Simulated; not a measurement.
**LaNi2P2 (ThCr2Si2 type): other levels of theory at one geometry**

An exercise on one series of results from a longer session: the logs are not shown, and one member is left open.

Computed with an electronic-structure code (DFT at several levels, plane waves, PAW, unless a step's input says otherwise).

2 further runs of the same task are left out: 1 that didn't finish, 1 set aside as unsound or not needed.

### The system as given

It takes space group I4/mmm (No. 139, tetragonal). The conventional cell has a = 4.007 Å, b = 4.007 Å, c = 9.680 Å, α = 90.00°, β = 90.00°, γ = 90.00°. La (site symmetry 4/mmm) has 10 P at 3.11 to 3.57 Å and 8 Ni at 3.14 Å as nearest neighbours. Around Ni (site symmetry -4m2) lie 4 P at 2.31 Å. P (site symmetry 4mm) has 4 Ni at 2.31 Å and 1 P at 2.54 Å and 4 La at 3.11 Å as nearest neighbours.

As a file:

```
La Ni P
1.0
    -2.00371    2.00371    4.83992
     2.00371   -2.00371    4.83992
     2.00371    2.00371   -4.83992
La Ni P
1 2 2
Direct
  0.00000 0.00000 0.00000
  0.75000 0.25000 0.50000
  0.25000 0.75000 0.50000
  0.36860 0.36860 0.00000
  0.63140 0.63140 0.00000
```

This cell comes from an earlier session at PBE: 15.545 Å³/atom at 0.01 GPa, on a 10×10×10 mesh, metallic, no moment left.

Levels to run: PBE+SOC, moments along [001]; r²SCAN; PBEsol; LDA. Hardware: 4 threads of Arm Neoverse V2, shared host.

Set-up of the first run:

Contents of input.yaml:

```yaml
crystal:
  lattice:
    - [-2.0037114858, 2.0037114858, 4.8399222653]
    - [2.0037114858, -2.0037114858, 4.8399222653]
    - [2.0037114858, 2.0037114858, -4.8399222653]
  atoms:
    - { symbol: La, position: [0.0, 0.0, 0.0] }
    - { symbol: Ni, position: [0.75, 0.25, 0.5], spin: 0.8, spin_axis: [0.0, 0.0, 1.0] }
    - { symbol: Ni, position: [0.25, 0.75, 0.5], spin: 0.8, spin_axis: [0.0, 0.0, 1.0] }
    - { symbol: P, position: [0.3686022242, 0.3686022242, 0.0] }
    - { symbol: P, position: [0.6313977758, 0.6313977758, 0.0] }
basis:
  ecutwfc: 420
  ecutrho_ratio: 4
kpoints:
  mp_grid: { grid: [10, 10, 10] }
hamiltonian:
  xc: pbe
scf:
  occupations: { method: gaussian, width: 0.05 }
output:
  forces: true
  stress: true
  eigenvalues: true
  populations: true
  hubbard: { sites: [{ species: La, l: f }] }
  dos: { projected: true, de: 0.02 }
  write_density: true
  write_potential: true
  elf: true
  volumetric_format: npy
magnetization:
  noncollinear: true
  spin_orbit: true
```

Run with:

```
dft run input.yaml --threads 4 --pin off --max-ram 8192MiB --backend cpu --events-out ev --progress --plain --runs-dir out
```

Among the steps run: PBE+SOC, moments along [001]; r²SCAN; PBEsol; LDA.

One of the session's tables, all rows but one given; the rest of the session is left out.

| level | pressure (GPa) |
| --- | --- |
| PBE | 0.0 |
| LDA | -8.9 |
| PBEsol | -5.6 |
| PBE+SOC, moments along [001] | 0.0 |
| r²SCAN | ? |

**Question.** Estimate the row for r²SCAN.

The run gave: pressure (GPa): -1.7. In the column «pressure (GPa)» it lies between PBEsol (-5.6) and PBE (0.0).

Total energies of different levels have different zeros and can't be compared.

To keep in mind: Warnings in the runs' records: seeded moment not kept, stress scf threshold loose, stability check not made.
